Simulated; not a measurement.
SiGe as one 4-atom ordering (R-3m) on the diamond lattice was put through the program (plane waves). The geometry is the r2SCAN minimum.

Structure:
```
CELL_PARAMETERS angstrom
1.96272 1.13318 6.41060
-1.96272 1.13318 6.41060
0.00000 -2.26635 6.41060
ATOMIC_POSITIONS crystal
Si 0.18612 0.18612 0.18612
Ge 0.68898 0.68898 0.68898
Si 0.81388 0.81388 0.81388
Ge 0.31102 0.31102 0.31102
```

Output, abridged:
```
Functional definition: PBE
Crystal: 4 atoms, lattice volume = 85.547 Å³
Basis set: ecut = 420 eV, 1701 PW (Γ)
Bands: 22, of which v1, the nominal top of the filled ones, is band 18 counted from 1 (17 counted from 0)
Symmetry: 12 space group operations
Space group: R-3m (ITA 166)
k-points: 13 of 64
SCF 1 converged in 7 iterations: F = -9861.261330 eV  dr2 = 9.62e-9
Free energy (F): -9861.261330 eV
Fermi energy:    7.569579 eV
--- Per-component energies (eV) ---
  E_band       = -303.351905
  E_kinetic    = 304.218921
  E_local      = -6116.390842
  E_nonlocal   = 889.768540
  E_hartree    = 2737.380588
  E_xc         = -261.526196
  E_vxc        = -222.793523
  E_paw        = -5066.394242
  E_vpaw       = -632.925624
  E_ewald      = -2348.318900
--- G₀W₀: contour deformation, 8 samples at zero and on the imaginary axis and 1 off it, 64 q-points, 591 empty bands' worth ---
    ik  band        ε_KS         Σx   Σc(E_QP)       V_xc       Z   E_QP_lin       E_QP  E_QP is
     0    17      7.5696   -15.4485     0.7616   -14.0833  0.7582     6.9747     6.9659  root
     0    18      7.5696   -15.4485     0.7616   -14.0833  0.7582     6.9747     6.9659  root
     0    19      8.0727    -9.7650    -4.0920   -13.8548  0.7621     8.0704     8.0704  root
     0    20      9.2252   -10.2049    -4.5821   -14.9018  0.7459     9.3405     9.3399  root
     2    17      4.9483   -14.8242     1.8500   -12.3851  0.7238     4.3635     4.3592  root
     2    18      5.3623   -15.2496     1.6093   -12.9775  0.7383     4.7115     4.6996  root
     2    19      8.5690    -6.0761    -4.1913   -10.1962  0.7549     8.4980     8.4977  root
     2    20      9.3407    -7.7894    -4.1494   -11.7841  0.7645     9.1868     9.1860  root
     3    17      6.6335   -14.7453     0.7870   -13.4006  0.7521     6.0785     6.0758  root
     3    18      6.6990   -15.1318     1.0044   -13.5225  0.7513     6.1021     6.0940  root
     3    19      8.7701    -9.1481    -4.0240   -13.1206  0.7623     8.7187     8.7185  root
     3    20      8.8873    -6.6394    -4.2260   -10.7967  0.7534     8.8189     8.8186  root
     6    17      6.1461   -14.9182     1.0494   -13.2867  0.7471     5.5692     5.5639  root
     6    18      6.1959   -15.2610     1.2626   -13.3718  0.7458     5.5791     5.5693  root
     6    19      8.1245    -6.7887    -3.9636   -10.6142  0.7653     7.9870     7.9864  root
     6    20      8.1866    -6.8257    -3.7866   -10.4432  0.7688     8.0185     8.0176  root
     7    17      7.2710   -15.2783     0.8338   -13.8491  0.7560     6.6829     6.6755  root
     7    18      7.2710   -15.2783     0.8338   -13.8491  0.7560     6.6829     6.6755  root
     7    19      8.4257    -8.9729    -4.1526   -13.0967  0.7573     8.3969     8.3968  root
     7    20      9.3186    -9.1630    -4.5020   -13.7031  0.7500     9.3569     9.3568  root
     8    17      5.5026   -14.6621     1.3065   -12.7624  0.7404     4.9146     4.9094  root
     8    18      6.1477   -15.2462     1.2716   -13.3402  0.7464     5.5237     5.5133  root
     8    19      8.4621    -7.0238    -3.9170   -10.8297  0.7604     8.3514     8.3510  root
     8    20      9.7365    -7.2925    -4.4246   -11.6602  0.7523     9.6798     9.6796  root
     9    17      4.9879   -14.7138     1.4030   -12.7546  0.7339     4.4326     4.4316  root
     9    18      5.8441   -15.1544     1.3987   -13.1243  0.7421     5.2223     5.2127  root
     9    19      8.2756    -6.3752    -4.0371   -10.2950  0.7612     8.1588     8.1583  root
     9    20      9.3320    -8.7846    -4.1749   -12.8821  0.7561     9.2548     9.2545  root
    11    17      5.1554   -14.8255     1.5055   -12.7065  0.7356     4.5489     4.5419  root
    11    18      5.1586   -14.8143     1.5117   -12.6990  0.7348     4.5610     4.5550  root
    11    19      8.8783    -7.0629    -3.9751   -10.9076  0.7639     8.7485     8.7479  root
    11    20      8.9673    -7.1198    -3.9841   -10.9770  0.7628     8.8410     8.8404  root
    12    17      6.9628   -15.3721     0.9688   -13.7927  0.7546     6.3612     6.3522  root
    12    18      6.9628   -15.3721     0.9688   -13.7927  0.7546     6.3612     6.3522  root
    12    19      8.7660    -7.9310    -4.3408   -12.2830  0.7470     8.7772     8.7772  root
    12    20      8.8846    -9.8120    -4.2864   -14.0778  0.7631     8.8640     8.8640  root
```

The points are ik 0 = (0, 0, 0) (Γ), ik 2 = (0, 0, -1/2), ik 3 = (0, 1/4, 1/4), ik 6 = (0, -1/2, -1/2), ik 7 = (1/4, 1/4, 1/4), ik 8 = (1/4, 1/4, -1/2), ik 9 = (1/4, 1/4, -1/4), ik 11 = (1/4, -1/2, -1/4), ik 12 = (-1/2, -1/2, -1/2); band 18 is the last filled one.

Q: Write the input file that gave this output.

A:
```yaml
crystal:
  # lattice and atoms as above
kpoints:
  mp_grid: { grid: [4, 4, 4] }
hamiltonian:
  xc: pbe
scf:
  occupations: { method: fixed }
gw:
  n_empty_bands: 591
  ecut_chi: 210
  qp_bands: [v2, c2]
  qp_kpoints: band_edges
  screening: { model: contour_deformation }
```
The quasiparticle table needs the gw block. This is the file that was run; thresholds and some counts can't be read off the log exactly.

Run as `dft run input.yaml --threads 2 --pin off --max-ram 3686MiB --backend cpu --events-out ev --progress --plain --runs-dir out`. Wall time 17 min on 2 threads of Arm Neoverse V1 (shared host); peak host memory 1.5 GiB.

Spin-unpolarised throughout. Whether this structure exists isn't addressed.

The runs are scalar-relativistic, without spin-orbit coupling.

For so narrow a gap this mesh doesn't settle the screening, and the bands and cutoff are finite.
